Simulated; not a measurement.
The elements of this relaxed trial crystal are hidden behind letters.

```
lattice vectors (Å)
   1.5921    0.9192    4.9666
  -1.5921    0.9192    4.9666
   0.0000   -1.8384    4.9666
fractional positions
X 0.0000 0.0000 0.0000
Z 0.5000 0.5000 0.5000
Z 0.5876 0.5876 0.5876
Z 0.4124 0.4124 0.4124
```

All numbers below come from DFT PBE, scalar-relativistic, plane waves, PAW. The final run on the 4-atom cell used 420 eV, a Γ-centred 12×12×12 mesh, 0.10 eV smearing and no spin polarisation.

```
Space group                                 : R-3m (No. 166)
Conventional cell                           : a = 3.184 Å, c = 14.900 Å
Volume per atom                             : 10.90 Å³
Density                                     : 3.19 g/cm³
Energy over the elements                    : +0.24 eV/atom
Gap on the 12×12×12 mesh of the 4-atom cell : 0 eV (a metal)
```

Energies are uncorrected and count from the elements' standard states at the same level.

Q: X is a d-block element of period 4 and Z is a p-block element of period 2. Which elements are they?

A: X = Ti, Z = C, so the formula is TiC3. Density times volume gives a mean mass of 3.19 × 10.90/1.6605 = 20.9 u per atom, and this set has 21.0 u. Among the elements that the hints allow, noble gases aside, only these give it. Ti is surrounded by 6 C at 2.18 Å; around C on a site of symmetry -3m lie 2 C at 1.31 Å; around C on a site of symmetry 3m lie 1 C at 1.31 Å and 3 Ti at 2.18 Å.

A structure relaxed within its symmetry needn't be a true minimum. Another cell of the same search, in Pmma, lies 295 meV/atom lower, so this cell isn't the stable form at this level.

Wall-clock times, where recorded: PBE single point (4 atoms), 1.8 s; PBE cell relaxation (3 runs, 4 to 16 atoms), 3.6 s to 3.9 min each. They ran on one thread of AMD EPYC 9R45 (Zen 5). Launch command: `dft run input.yaml --threads 1 --pin off --max-ram 2560MiB --backend cpu --events-out ev --progress --plain --runs-dir out`. Each time covers all that its run computed. The hosts were shared, and the program was a development build.
